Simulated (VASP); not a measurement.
Set up this calculation in VASP 6.6.1, as the native input.

```
Task                   : relaxation of cell and atoms
Functional             : PBE
Potentials or basis    : VASP PAW PBE potentials, release 64 (Zr_sv, H)
Cutoff                 : 520 eV
k mesh                 : 8 × 7 × 6
Occupations            : gaussian, width 0.15 eV
Spin                   : no spin polarisation
Further INCAR settings : PREC = Normal; ALGO = Fast; EDIFF = 0.0001; IBRION = 2; EDIFFG = -0.08; NSW = 24; ISIF = 3
```

The structure of ZrH lies in POSCAR:

```
ZrH
1.0
    2.4106751100      0.0000000000      0.0000000000
    0.0000000000      3.1692390100      0.0000000000
    0.0000000000      0.0000000000      3.6377892000
Zr H
1 1
Direct
    0.5000000000      0.0000000000      0.0000000000
    0.5000000000      0.0000000000      0.5000000000
```

The cell was built by a generator and needn't be a form met in nature.

The input as run:

INCAR

```
SYSTEM = ZrH
  PREC = Normal
  ENCUT = 520
  EDIFF = 1E-4
  ISMEAR = 0
  SIGMA = 0.15
  LREAL = .False.
  LASPH = .True.
  NELM = 60
  ALGO = Fast
  ISIF = 3
  LWAVE = .False.
  LCHARG = .False.
  GGA = PE
  IBRION = 2
  NSW = 24
  EDIFFG = -0.08
```

KPOINTS

```
Automatic mesh
0
Gamma
  8 7 6
  0 0 0
```

Potentials or basis: VASP PAW PBE potentials, release 64 (Zr_sv, H).

Launch:

```console
$ cat potpaw_PBE.64/Zr_sv/POTCAR potpaw_PBE.64/H/POTCAR > POTCAR
$ mpirun -np 1 vasp_std > vasp.out
```

It gave:

The relaxed volume is 16.89 Å³/atom, the relaxed cell is a = 2.948 Å, b = 2.983 Å, c = 3.842 Å, α = 90.00°, β = 90.00°, γ = 90.00° and the space group after relaxing (to 0.05 Å) is P4/mmm (No. 123). The energy gained by relaxing is 397.1 meV/atom. The ionic steps are 9, the pressure after relaxing is 0.4 GPa and the band gap on the k mesh is none (metal or under the smearing width).

Caveat: the volume moved by over 15 % at a fixed basis, so the end points are rough.

Run time: 50 s on 1 thread of Intel(R) Xeon(R) Platinum 8375C CPU @ 2.90GHz (Ice Lake), on a shared host, peak memory 0.14 GiB.
